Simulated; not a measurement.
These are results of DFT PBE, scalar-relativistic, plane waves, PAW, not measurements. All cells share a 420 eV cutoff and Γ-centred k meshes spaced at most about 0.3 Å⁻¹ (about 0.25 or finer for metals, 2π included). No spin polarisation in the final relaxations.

Temperature and zero-point effects are left out. All come from trial cells, and lower structures may exist.

Task: Order these relaxed structures of ZrZn3N2 by energy, lowest first, with the energy over the lowest of them.
A.

Space group Cmmm (No. 65). a = 5.547 Å, b = 9.866 Å, c = 2.973 Å, α = 90.00°, β = 90.00°, γ = 90.00°
```tsv
atom	site	symmetry	x	y	z
Zr	2b	mmm	0.5000	0.0000	0.0000
Zn	4i	m2m	0.5000	0.2918	0.0000
Zn	2d	mmm	0.0000	0.0000	0.5000
N	4f	..2/m	0.2500	0.2500	0.5000
```

B.

Space group P6/mmm (No. 191). a = 5.098 Å, b = 5.098 Å, c = 3.320 Å, α = 90.00°, β = 90.00°, γ = 120.00°
```csv
atom,site,symmetry,x,y,z
Zr,1a,6/mmm,0.0000,0.0000,0.0000
Zn,3g,mmm,0.5000,0.0000,0.5000
N,2c,-6m2,0.3333,0.6667,0.0000
```

C.

Space group P6/mmm (No. 191). a = 5.075 Å, b = 5.075 Å, c = 5.279 Å, α = 90.00°, β = 90.00°, γ = 120.00°
```json
{"atom": "Zr", "site": "1a", "symmetry": "6/mmm", "x": "0.0000", "y": "0.0000", "z": "0.0000"}
{"atom": "Zn", "site": "3g", "symmetry": "mmm", "x": "0.5000", "y": "0.0000", "z": "0.5000"}
{"atom": "N", "site": "2e", "symmetry": "6mm", "x": "0.0000", "y": "0.0000", "z": "0.3771"}
```

D.

Space group Cmmm (No. 65). a = 6.407 Å, b = 8.041 Å, c = 3.211 Å, α = 90.00°, β = 90.00°, γ = 90.00°
```
atom  site  symmetry       x       y       z
  Zr    2b       mmm  0.5000  0.0000  0.0000
  Zn    2a       mmm  0.0000  0.0000  0.0000
  Zn    4f     ..2/m  0.2500  0.7500  0.5000
   N    4i       m2m  0.5000  0.2613  0.0000
```

Result: D (0 meV/atom), B (270 meV/atom), C (420 meV/atom), A (582 meV/atom). Forms: D Cmmm; B P6/mmm; C P6/mmm; A Cmmm. Counting N atoms around Zn and Zr (those within 1.25 times the shortest such distance or 1.15 times the sum of covalent radii, 1.27 where that leaves under three; the shortest distance is added where it exceeds 1.18 times the sum of covalent radii; a slash parts the counts of unlike sites): D has Zr 2, Zn 2/4; B has Zr 6 from 2.9 Å, Zn 4; C has Zr 2, Zn 4 from 2.6 Å; A has Zr 8 from 3.2 Å, Zn 4/4 from 2.8 Å. C holds N–N pairs (shortest 1.30 Å) (bonds between like non-metal atoms; other contacts aren't counted). Even the lowest lies +0.08 eV/atom against the elements.

Cells relaxed within their symmetry can be saddle points. Some types were kept out of the candidates beforehand, so the set may lack a known form.

Time and hardware: 4 of the runs behind this (PBE cell relaxation; inputs of 6 atoms) took 3 to 5.5 min of wall time each, on one thread of Intel Xeon at 2.5 GHz (Skylake/Cascade Lake). Launch command: `dft run input.yaml --threads 1 --pin off --max-ram 2560MiB --backend cpu --events-out ev --progress --plain --runs-dir out`. The hosts were shared, so the times are rough. The program was a development build.
